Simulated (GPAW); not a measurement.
A calculation with GPAW 26.7.0 of NbW (ASE script, structure typed inline):

Contents of run.py:

```python
from ase import Atoms
from ase.dft.bandgap import bandgap
from ase.io import write
from ase.units import GPa
from gpaw import GPAW, PW

atoms = Atoms(['Nb', 'W'],
              cell=[[0.0, 2.67934, 2.67934],
                    [2.67934, 0.0, 2.67934],
                    [2.67934, 2.67934, 0.0]],
              scaled_positions=[[0.0, 0.0, 0.0],
                                [0.5, 0.5, 0.5]],
              pbc=True)

calc = GPAW(mode=PW(600),
            xc='PBE',
            kpts={'size': (9, 9, 9), 'gamma': True},
            occupations={'name': 'fermi-dirac', 'width': 0.05},
            nbands=26,
            convergence={'density': 1e-05, 'energy': 1e-05},
            maxiter=150,
            txt='gpaw.txt')
atoms.calc = calc
energy = atoms.get_potential_energy()
forces = atoms.get_forces()
stress = atoms.get_stress()
calc.write('gs.gpw')
write('result.traj', atoms)
print(f'Energy: {energy:.6f} eV')
print('Forces (eV/A):')
print(forces.round(4))
print('Stress (GPa):', (stress / GPa).round(3))
print('Fermi level:', round(calc.get_fermi_level(), 4), 'eV')
print(f'Gap: {bandgap(calc)[0]:.4f} eV, direct: {bandgap(calc, direct=True)[0]:.4f} eV')
```

Potentials or basis: GPAW PAW data sets (gpaw-data 1.2.1), pw.

The run is started by

```bash
$ OMP_NUM_THREADS=1 python run.py
```

The cell was built by a generator and needn't be a form met in nature.

Q: Write the same calculation in another form: native input, structure from a POSCAR.

A: As run:

Contents of run.py:

```python
from ase.io import read
from gpaw import PW
from gpaw.dft import DFT

atoms = read('POSCAR')

dft = DFT(atoms,
          mode=PW(600),
          xc='PBE',
          kpts={'size': (9, 9, 9), 'gamma': True},
          occupations={'name': 'fermi-dirac', 'width': 0.05},
          nbands=26,
          convergence={'density': 1e-05, 'energy': 1e-05},
          maxiter=150,
          txt='gpaw.txt')
print(f'Energy: {dft.calculate_energy():.6f} eV')
print('Forces (eV/A):')
print(dft.calculate_forces().round(4))
print('Stress (eV/A^3):', dft.calculate_stress().round(6))
dft.write_gpw_file('gs.gpw')
```

POSCAR

```
NbW
1.0
    0.0000000000      2.6793400000      2.6793400000
    2.6793400000      0.0000000000      2.6793400000
    2.6793400000      2.6793400000      0.0000000000
Nb W
1 1
Direct
    0.0000000000      0.0000000000      0.0000000000
    0.5000000000      0.5000000000      0.5000000000
```

Potentials or basis: GPAW PAW data sets (gpaw-data 1.2.1), pw.

The run is started by

```sh
$ OMP_NUM_THREADS=1 python run.py
```

Both were run:

|  | ASE script, structure typed inline | native input, structure from a POSCAR |
| --- | --- | --- |
| Pressure | -0.5 GPa | -0.5 GPa |
| Band gap on the k mesh | none (metal or under the smearing width) | none (metal or under the smearing width) |

Keys that steer only the numerical path or the files written may differ.

Run times: two timed runs behind this (PBE single point; inputs of 2 atoms) needed 15 s of wall time each, on one thread of Intel Xeon 6975P-C (Granite Rapids). The hosts were shared with other jobs.
